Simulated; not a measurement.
The calculation used DFT PBE, scalar-relativistic, plane waves, PAW. All cells share a 420 eV cutoff and Γ-centred k meshes spaced at most about 0.3 Å⁻¹ (about 0.25 or finer for metals, 2π included). No spin polarisation.

Each guess is relaxed in cell and atoms at zero pressure, on a coarse mesh first where it starts far from rest and then on a converged one. The steps can't lower the symmetry of the start, but it can rise. Energies are static (0 K, no zero-point motion).

Two unrelaxed guesses for Si2Sn3:

A.

```yaml
crystal:
  lattice:
    - [3.20060, 0.00000, 0.00000]
    - [-1.60030, 2.77180, 0.00000]
    - [0.00000, 0.00000, 25.83731]
  atoms:
    - { symbol: Si, position: [0.33333, 0.66667, 0.65000] }
    - { symbol: Si, position: [0.33333, 0.66667, 0.25000] }
    - { symbol: Si, position: [0.66667, 0.33333, 0.75000] }
    - { symbol: Si, position: [0.66667, 0.33333, 0.35000] }
    - { symbol: Sn, position: [0.33333, 0.66667, 0.85000] }
    - { symbol: Sn, position: [0.33333, 0.66667, 0.05000] }
    - { symbol: Sn, position: [0.33333, 0.66667, 0.45000] }
    - { symbol: Sn, position: [0.66667, 0.33333, 0.95000] }
    - { symbol: Sn, position: [0.66667, 0.33333, 0.15000] }
    - { symbol: Sn, position: [0.66667, 0.33333, 0.55000] }
```

B.

```yaml
crystal:
  lattice:
    - [1.59424, 0.92044, 13.01695]
    - [-1.59424, 0.92044, 13.01695]
    - [0.00000, -1.84088, 13.01695]
  atoms:
    - { symbol: Si, position: [0.20000, 0.20000, 0.20000] }
    - { symbol: Si, position: [0.80000, 0.80000, 0.80000] }
    - { symbol: Sn, position: [0.40000, 0.40000, 0.40000] }
    - { symbol: Sn, position: [0.00000, 0.00000, 0.00000] }
    - { symbol: Sn, position: [0.60000, 0.60000, 0.60000] }
```

Question: Where do they end, and which end is lower?

Answer: B ends lower, by 15 meV/atom. A: P-3m1 at 22.9 Å³/atom → P-3m1 at 24.5 Å³/atom; B: R-3m at 22.9 Å³/atom → R-3m at 24.1 Å³/atom. Counting Si atoms around Sn (those within 1.25 times the shortest such distance or 1.15 times the sum of covalent radii, 1.27 where that leaves under three; the shortest distance is added where it exceeds 1.18 times the sum of covalent radii; a slash parts the counts of unlike sites), the end of A has Sn 1 from 4.8 Å/4 from 3.0 Å and the end of B has Sn 3 from 3.0 Å/6+2 from 4.9 Å. End of A. Conventional cell: a = 3.651 Å, c = 21.195 Å. Around Si on its first site lie 3 Si at 2.36 Å, 3 Sn at 3.02 Å and 1 Sn at 3.25 Å; Si on its second site has 3 Si at 2.36 Å, 3 Sn at 3.03 Å and 1 Sn at 3.23 Å; Sn on its first site has 3 Si at 3.03 Å, 1 Si at 3.25 Å, 3 Sn at 3.34 Å and 6 Sn at 3.65 Å; 2 more sites not described. End of B. Conventional cell: a = 3.781 Å, c = 29.203 Å. Around Si lie 3 Si at 2.41 Å, 3 Sn at 2.95 Å and 3 Sn at 3.73 Å; around Sn on a site of symmetry 3m lie 3 Si at 2.95 Å, 3 Sn at 3.22 Å, 3 Si at 3.73 Å and 6 Sn at 3.78 Å; Sn on a site of symmetry -3m has 6 Sn at 3.22 Å and 6 Sn at 3.78 Å.

Ends held by symmetry can be saddle points. Even the lowest of the cells shown lies +0.19 eV/atom against the elements. For metals, differences of a few meV/atom aren't resolved. Some types were kept out of the candidates beforehand, so the set may lack a known form.
